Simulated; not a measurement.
## Lattice vibrations of FeCo$_{3}$ at Γ

All numbers below come from DFT PBE, scalar-relativistic, plane waves, PAW. Plane waves to 420 eV; Γ-centred k mesh 12×12×18; Gaussian smearing of 0.20 eV. Collinear spin, site moments 2.6, 1.7, 1.7, 1.8 μB. Phonons by linear response, acoustic sum rule imposed.

The cell, relaxed at this level:
```
Fe Co
1.0
     2.50749   -3.53322    0.00000
     2.50749    3.53322    0.00000
     0.00000    0.00000    2.51378
Fe Co
1 3
Cartesian
  0.0000 0.0000 0.0000
  1.2537 1.7666 1.2569
  1.2537 -1.7666 1.2569
  2.5075 0.0000 0.0000
```

The structure comes from a generated guess, relaxed at this level; another structure or a mixture of phases may lie lower. In a metal, frequencies depend on the k mesh and the smearing, soft modes most.

Optical modes at Γ:
```tsv
frequency (cm⁻¹)	degeneracy
119	1
127	1
135	1
139	1
193	1
199	1
273	1
291	1
296	1
```

All 9 optical modes at Γ are real: no displacement of atoms at fixed cell lowers the energy to second order. Strains and modes at other wave vectors aren't tested by this run.

Timing: the PBE phonon run behind this took 41 min on 4 threads of AMD EPYC (Zen 3), with a peak memory of 5.3 GiB. Command: `dft run input.yaml --threads 4 --pin off --max-ram 8192MiB --backend cpu --events-out ev --progress --plain --runs-dir out`. The host was shared with other jobs. The program was a development build.
